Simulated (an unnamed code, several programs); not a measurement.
Rocksalt CsH, relaxed with PBE in the unnamed code (plane waves, PAW): the symmetry is Fm-3m (No. 225, cubic); a = 6.429 Å in the conventional setting, 33.22 Å³ an atom. Around Cs lie 6 H at 3.21 Å; around H lie 6 Cs at 3.21 Å. The cell was then scaled with its shape and fractional coordinates held. The values are computed, spin-unpolarised, and not measurements.

```
V (Å³/atom)  E (meV/atom)
     31.229          4.06
     33.222          0.00
     34.219          0.67
     35.215          2.81
```

(1) Pass a cubic E = c₀ + c₁u + c₂u² + c₃u³, with u = V − 33.471 Å³, through these points.

(2) Where is the minimum, and what bulk modulus follows?

(3) Predict the energy and the pressure at the withheld volume, 32.225 Å³.

Results:

(1) c₀ = 0.02, c₁ = +0.274, c₂ = 0.834, c₃ = -0.0414 (meV and Å³).

(2) dE/du = 0 at u = -0.162, so V₀ = 33.31 Å³. B = V₀ d²E/dV² = 33.31 × (2c₂ + 6c₃u) = 33.31 × 1.708 = 57 meV/Å³, and 1 meV/Å³ is 0.16022 GPa: 9 GPa. A third-order Birch-Murnaghan fit to all five points gives 33.31 Å³ and 9 GPa.

(3) With u = -1.246: E ≈ 1.05 meV and P = −dE/dV ≈ +0.32 GPa. The run gives 1.05 meV and, from its stress, +0.32 GPa.

Run times: 5 of the runs behind this (PBE single point; inputs of 2 atoms) took 0.55 to 0.63 s of wall time each (median 0.57 s), on 2 threads of Arm Neoverse V1. The hosts were shared, so the times are rough. The unnamed code was a development build.
